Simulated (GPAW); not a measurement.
# NbW (Fm-3m) in GPAW: single point with PBE

Aim: the single point of NbW with PBE.

Program: GPAW 26.7.0. These are calculated values, not measurements. Logs are shortened: lines on timing, memory, paths and dates and some standing lists are left out, and cuts for length are marked. The log counts tension as positive stress, the text compression.

### Step 1. Starting point

The structure is cubic, space group Fm-3m (No. 225). The conventional cell has a = 5.347 Å, b = 5.347 Å, c = 5.347 Å, α = 90.00°, β = 90.00°, γ = 90.00°. Nb (site symmetry m-3m) has 6 W at 2.67 Å as nearest neighbours. W (site symmetry m-3m) is surrounded by 6 Nb at 2.67 Å.

The cell was built by a generator and needn't be a form met in nature.

### Step 2. Single point, PBE

run.py reads:

```python
from ase.dft.bandgap import bandgap
from ase.io import read, write
from ase.units import GPa
from gpaw import GPAW, PW

atoms = read('POSCAR')

calc = GPAW(mode=PW(400),
            xc='PBE',
            kpts={'size': (7, 7, 7), 'gamma': True},
            occupations={'name': 'fermi-dirac', 'width': 0.05},
            nbands=26,
            maxiter=120,
            txt='gpaw.txt')
atoms.calc = calc
energy = atoms.get_potential_energy()
forces = atoms.get_forces()
stress = atoms.get_stress()
calc.write('gs.gpw')
write('result.traj', atoms)
print(f'Energy: {energy:.6f} eV')
print('Forces (eV/A):')
print(forces.round(4))
print('Stress (GPa):', (stress / GPa).round(3))
print('Fermi level:', round(calc.get_fermi_level(), 4), 'eV')
print(f'Gap: {bandgap(calc)[0]:.4f} eV, direct: {bandgap(calc, direct=True)[0]:.4f} eV')
```

POSCAR reads:

```
NbW
1.0
    0.0000000000      2.6732835600      2.6732835600
    2.6732835600      0.0000000000      2.6732835600
    2.6732835600      2.6732835600      0.0000000000
Nb W
1 1
Direct
    0.0000000000      0.0000000000      0.0000000000
    0.5000000000      0.5000000000      0.5000000000
```

Potentials or basis: GPAW PAW data sets (gpaw-data 1.2.1), pw.

Launch:

```
$ OMP_NUM_THREADS=1 python run.py
```

gpaw.txt:

```text
__  _  _
 | _ |_)|_||  |
 |__||  | ||/\| - 26.7.0

Input parameters:
  mode=PW(ecut=400.0),
  kpts=MonkhorstPack(size=(7, 7, 7), gamma=True),
  maxiter=120,
  nbands=26,
  occupations=Occupations(name='fermi-dirac', width=0.05),
  xc=XC(name='PBE')

Diagonalizing LCAO Hamiltonian
Converting LCAO to pw mode

               W

       Nb

Atoms  # Å, Bohr magnetons
|   | symbol |        x |        y |        z |    initial magnetic moments |
|---|--------|----------|----------|----------|-----------------------------|
| 0 |     Nb | 0.000000 | 0.000000 | 0.000000 | ( 0.0000,  0.0000,  0.0000) |
| 1 |      W | 2.673284 | 2.673284 | 2.673284 | ( 0.0000,  0.0000,  0.0000) |

Unit cell  # Å
| periodic |        x |        y |        z |  lengths |    angles |
|----------|----------|----------|----------|----------|-----------|
|      yes | 0.000000 | 2.673284 | 2.673284 | 3.780594 | 60.000000 |
|      yes | 2.673284 | 0.000000 | 2.673284 | 3.780594 | 60.000000 |
|      yes | 2.673284 | 2.673284 | 0.000000 | 3.780594 | 60.000000 |

Number of symmetries: 48
Symmetry operations  # r_c * U_cc + t_c -> r_c
|    | kind |            matrix            |
|----|------|------------------------------|
|  0 |  σ   |  1, 0, 0,  1, 0,-1,  1,-1, 0 |
|  1 |  C2  |  1, 0, 0,  1,-1, 0,  1, 0,-1 |
|  2 |  E   |  1, 0, 0,  0, 1, 0,  0, 0, 1 |
|  3 |  σ   |  1, 0, 0,  0, 0, 1,  0, 1, 0 |
|  4 |  C4  |  1, 0,-1,  1, 0, 0,  1,-1, 0 |
|  5 |  S6  |  1, 0,-1,  1,-1, 0,  1, 0, 0 |
|  6 |  σ   |  1, 0,-1,  0, 1,-1,  0, 0,-1 |
|  7 |  C3  |  1, 0,-1,  0, 0,-1,  0, 1,-1 |
|  8 |  S6  |  1,-1, 0,  1, 0, 0,  1, 0,-1 |
|  9 |  C4  |  1,-1, 0,  1, 0,-1,  1, 0, 0 |
| 10 |  C3  |  1,-1, 0,  0,-1, 1,  0,-1, 0 |
| 11 |  σ   |  1,-1, 0,  0,-1, 0,  0,-1, 1 |
| 12 |  σ   |  0, 1, 0,  1, 0, 0,  0, 0, 1 |
| 13 |  C4  |  0, 1, 0,  0, 1,-1, -1, 1, 0 |
| 14 |  C3  |  0, 1, 0,  0, 0, 1,  1, 0, 0 |
| 15 |  S6  |  0, 1, 0, -1, 1, 0,  0, 1,-1 |
| 16 |  C2  |  0, 1,-1,  1, 0,-1,  0, 0,-1 |
| 17 |  σ   |  0, 1,-1,  0, 1, 0, -1, 1, 0 |
| 18 |  S4  |  0, 1,-1,  0, 0,-1,  1, 0,-1 |
| 19 |  C4  |  0, 1,-1, -1, 1, 0,  0, 1, 0 |
| 20 |  C3  |  0, 0, 1,  1, 0, 0,  0, 1, 0 |
| 21 |  σ   |  0, 0, 1,  0, 1, 0,  1, 0, 0 |
| 22 |  S6  |  0, 0, 1,  0,-1, 1, -1, 0, 1 |
| 23 |  C4  |  0, 0, 1, -1, 0, 1,  0,-1, 1 |
| 24 |  S4  |  0, 0,-1,  1, 0,-1,  0, 1,-1 |
| 25 |  C3  |  0, 0,-1,  0, 1,-1,  1, 0,-1 |
| 26 |  C2  |  0, 0,-1,  0,-1, 0, -1, 0, 0 |
| 27 |  S6  |  0, 0,-1, -1, 0, 0,  0,-1, 0 |
| 28 |  S4  |  0,-1, 1,  1,-1, 0,  0,-1, 0 |
| 29 |  C4  |  0,-1, 1,  0, 0, 1, -1, 0, 1 |
| 30 |  C2  |  0,-1, 1,  0,-1, 0,  1,-1, 0 |
| 31 |  σ   |  0,-1, 1, -1, 0, 1,  0, 0, 1 |
| 32 |  C3  |  0,-1, 0,  1,-1, 0,  0,-1, 1 |
| 33 |  S6  |  0,-1, 0,  0, 0,-1, -1, 0, 0 |
| 34 |  S4  |  0,-1, 0,  0,-1, 1,  1,-1, 0 |
| 35 |  C2  |  0,-1, 0, -1, 0, 0,  0, 0,-1 |
| 36 |  C2  | -1, 1, 0,  0, 1, 0,  0, 1,-1 |
| 37 |  S6  | -1, 1, 0,  0, 1,-1,  0, 1, 0 |
| 38 |  S4  | -1, 1, 0, -1, 0, 1, -1, 0, 0 |
| 39 |  C3  | -1, 1, 0, -1, 0, 0, -1, 0, 1 |
| 40 |  S6  | -1, 0, 1,  0, 0, 1,  0,-1, 1 |
| 41 |  C2  | -1, 0, 1,  0,-1, 1,  0, 0, 1 |
| 42 |  C3  | -1, 0, 1, -1, 1, 0, -1, 0, 0 |
| 43 |  S4  | -1, 0, 1, -1, 0, 0, -1, 1, 0 |
| 44 |  C2  | -1, 0, 0,  0, 0,-1,  0,-1, 0 |
| 45 |  i   | -1, 0, 0,  0,-1, 0,  0, 0,-1 |
| 46 |  σ   | -1, 0, 0, -1, 1, 0, -1, 0, 1 |
| 47 |  C2  | -1, 0, 0, -1, 0, 1, -1, 1, 0 |

BZ-sampling:
  Number of BZ points: 343
  Number of IBZ points: 20

  Monkhorst-Pack size: [7, 7, 7]
  Monkhorst-Pack shift: [0, 0, 0]

K-points  # in reciprocal-cell coordinates
|     |                                coordinates |     weight |
|-----|--------------------------------------------|------------|
|   0 | (  0.00000000,   0.00000000,   0.00000000) | 0.00291545 |
|   1 | (  0.14285714,   0.14285714,   0.00000000) | 0.01749271 |
|   2 | (  0.14285714,   0.14285714,   0.14285714) | 0.02332362 |
|   3 | (  0.28571429,   0.14285714,   0.14285714) | 0.03498542 |
|   4 | (  0.28571429,   0.28571429,   0.00000000) | 0.01749271 |
|   5 | (  0.28571429,   0.28571429,   0.14285714) | 0.06997085 |
|   6 | (  0.28571429,   0.28571429,   0.28571429) | 0.02332362 |
|   7 | (  0.42857143,  -0.28571429,  -0.28571429) | 0.03498542 |
|   8 | (  0.42857143,   0.28571429,  -0.42857143) | 0.13994169 |
|   9 | (  0.42857143,   0.28571429,  -0.28571429) | 0.06997085 |
| ... |                                            |            |
|  19 | (  0.42857143,   0.42857143,   0.42857143) | 0.02332362 |

Plane wave coefficients: 725
Cutoff: 400.0 eV

Spin-components: 1 (collinear spins)
Bands:           26
Projectors:      12
Spin-degeneracy: 2
Datatype:        complex128

Parallelization:
  kpt:    1
  domain: 1
  band:   1

Density:
  Valence electrons: 27.0
  Components: 1
  Grid points: [18 18 18]
  Charge: 0.0  # |e|

Potential:
  Grid points: [18 18 18]

species:
  Nb:
    name:    Niobium
    Z:       41.0
    valence: 13
    core:    28
    charge:  0.0  # [|e|]
    compensation charges:
      type: gauss
      rc: 0.40  # [Å]
      lmax: 2
    cutoffs:
      filter: 2.35  # [Å]
      core: 1.51  # [Å]
    projectors
    | kind |    occ | energy [eV] | rcut [Å] |
    |------|--------|-------------|----------|
    |   4s |  2.000 |     -58.361 |    1.323 |
    |   5s |  1.000 |      -3.980 |    1.323 |
    |   4p |  6.000 |     -34.526 |    1.323 |
    |   5p |  0.000 |      -1.111 |    1.323 |
    |   4d |  4.000 |      -3.041 |    1.244 |
    |    d |        |      24.171 |    1.244 |

    Using partial waves for Nb as LCAO basis

  W:
    name:    Tungsten
    Z:       74.0
    valence: 14
    core:    60
    charge:  0.0  # [|e|]
    compensation charges:
      type: gauss
      rc: 0.40  # [Å]
      lmax: 2
    cutoffs:
      filter: 2.36  # [Å]
      core: 3.02  # [Å]
    projectors
    | kind |    occ | energy [eV] | rcut [Å] |
    |------|--------|-------------|----------|
    |   5s |  2.000 |     -78.830 |    1.344 |
    |   6s |  2.000 |      -5.697 |    1.344 |
    |   5p |  6.000 |     -43.233 |    1.355 |
    |   6p |  0.000 |      -1.367 |    1.355 |
    |   5d |  4.000 |      -4.494 |    1.228 |
    |    d |        |      22.717 |    1.228 |

    Using partial waves for W as LCAO basis

Reference energy: -542677.819444  # eV

eigensolver:
  PPCG
  Converge bands: occupied
  niter=2

density mixing:
  MSR1-Mixer
  Pratt-step length: 0.05
  Maximum mixing coefficient: 0.75
  Old densities: 10
  SVD Regularization: 0.005
  Good broyden scale: 1.0
  Trust region scale: 1.0
  Backstep threshold: 4.0
  History deletion threshold: 6.0
  Fourier metric: weight=20.0, sigma=0.015

occupation numbers:
  Fermi-Dirac:
    width: 0.0500  # eV

poisson solver:
  ecut: 3200.0  # eV

xc functional:
  name: PBE with 2 nearest neighbor stencil

convergence criteria:
- Maximum [total energy] change in last 3 cyles: 0.0005 eV / valence electron
- Maximum integral of absolute [dens]ity change: 0.0001 electrons / valence electron
- Maximum integral of absolute [eigenst]ate change: 4e-08 eV^2 / valence electron
maximum number of iterations: 120

SCF iterations
|iter     | |      energy | eigst |  dens |
|---------|-|-------------|-------|-------|
|iter:   1| |  -20.529257 | -0.17 |       |
|iter:   2| |  -20.210608 | -2.43 | -1.11 |
|iter:   3| |  -19.549754 | -1.74 | -1.17 |
|iter:   4| |  -19.532194 | -2.74 | -1.59 |
|iter:   5| |  -19.531102 | -3.58 | -1.91 |
|iter:   6| |  -19.531927c| -4.05 | -2.23 |
|iter:   7| |  -19.531624c| -5.22 | -2.87 |
|iter:   8| |  -19.531627c| -7.06 | -3.87 |
|iter:   9| |  -19.531626c| -8.12c| -4.37c|

Converged in 9 steps
Energy contributions relative to reference atoms: (reference = -542677.819444)

Energy contributions:
  Kinetic:           2.841382
  Coulomb:          -7.785903
  Zero:             -0.105472
  External:          0.000000
  Xc:              -14.476124
  Entropy:          -0.011016
  Spinorbit:         0.000000
  ----------------------------
  Free energy:     -19.537134
  Extrapolated:    -19.531626

dipole moment: (-19.559930, -19.559930, -19.559930)  # |e|*Ang

Fermi level: 11.075
Eigenvalues  # (at kpt = [0.000, 0.000, 0.000])
| band index |      eig [eV] | occ [0-2] |
|------------|---------------|-----------|
|          0 |       -62.475 |     2.000 |
|        ... |               |           |
|          6 |       -19.678 |     2.000 |
|          7 |       -19.678 |     2.000 |
|          8 |         4.014 |     2.000 |
|          9 |         7.510 |     2.000 |
|         10 |         7.510 |     2.000 |
|         11 |         7.869 |     2.000 |
[... 8 lines left out ...]
|         20 |        22.847 |     0.000 |
|         21 |        22.847 |     0.000 |
|        ... |               |           |
|         25 |        25.982 |     0.000 |

No gap
No difference between direct/indirect transitions

Forces  # eV/Ang
|       x |       y |       z |
|---------|---------|---------|
| 0.00000 | 0.00000 | 0.00000 |  # Nb   0
| 0.00000 | 0.00000 | 0.00000 |  # W    1

Stress tensor  # eV/Ang^3
|         x |         y |         z |
|-----------|-----------|-----------|
| -0.001976 |  0.000000 |  0.000000 |
|  0.000000 | -0.001976 |  0.000000 |
|  0.000000 |  0.000000 | -0.001976 |

# Writing to gs.gpw (mode='')
```

It took 11 s on 1 thread of Arm Neoverse V1, shared host; peak memory 0.14 GiB.

These settings aren't checked as converged: the numbers below hold their error.

Results:

| Quantity | Value |
| --- | --- |
| Free energy | -19.5371 eV |
| Pressure | 0.3 GPa |
| Band gap on the k mesh | none (metal or under the smearing width) |

Caveat: the cutoff is short for stress and forces, so pressures can be off by a GPa or more.
